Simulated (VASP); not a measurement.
A run of VASP 6.6.1 is set up as follows.

Contents of INCAR:

```
PREC = Accurate
ENCUT = 520
EDIFF = 1E-6
ISMEAR = 0
SIGMA = 0.05
LREAL = F
LASPH = T
NELM = 100
ALGO = Normal
ISIF = 2
LWAVE = F
LCHARG = T
ISPIN = 2
MAGMOM = 7 0
LORBIT = 11
NUPDOWN = 1
LMAXMIX = 6
LDAU = T
LDAUTYPE = 2
LDAUL = 3 -1
LDAUU = 6 0
LDAUJ = 0 0
LDAUPRINT = 1
GGA = PE
LELF = T
LVHAR = T
```

KPOINTS

```
regular mesh
0
Gamma
  5 5 5
```

File POSCAR:

```
GdTe
1.0
    0.0000000000      3.3958223000      3.3958223000
    3.3958223000      0.0000000000      3.3958223000
    3.3958223000      3.3958223000      0.0000000000
Gd Te
1 1
Direct
    0.0000000000      0.0000000000      0.0000000000
    0.2500000000      0.2500000000      0.2500000000
```

Potentials or basis: VASP PAW PBE potentials, release 64 (Gd, Te).

Launch:

```sh
$ cat potpaw_PBE.64/Gd/POTCAR potpaw_PBE.64/Te/POTCAR > POTCAR
$ mpirun -np 1 vasp_std > vasp.out
```

Task: Predict the pressure.

Result: 7.5 GPa.

Eigenvalues of the final occupation matrices:
```csv
site,spin,trace,eigenvalues
site 1 f,1,5.94,0.01 0.99 0.99 0.99 0.99 0.99 0.99
site 1 f,2,1.06,0.01 0.01 0.01 0.02 0.02 0.02 0.99
```

Caveat: the moment is held away from its start; spin-orbit coupling is left out, which moves the levels of the heavy elements; the total moment is fixed, so each spin has its own Fermi level; a cell with one magnetic atom can't hold antiferromagnetic order, which such compounds often take. The state reached can hang on the start; a lower one may exist.

Timing: the PBE+U single point behind this (2 atoms in its input) took 1.8 min on one MPI rank of Intel Xeon Platinum 8259CL (Skylake/Cascade Lake). The host was shared, so the time is rough.
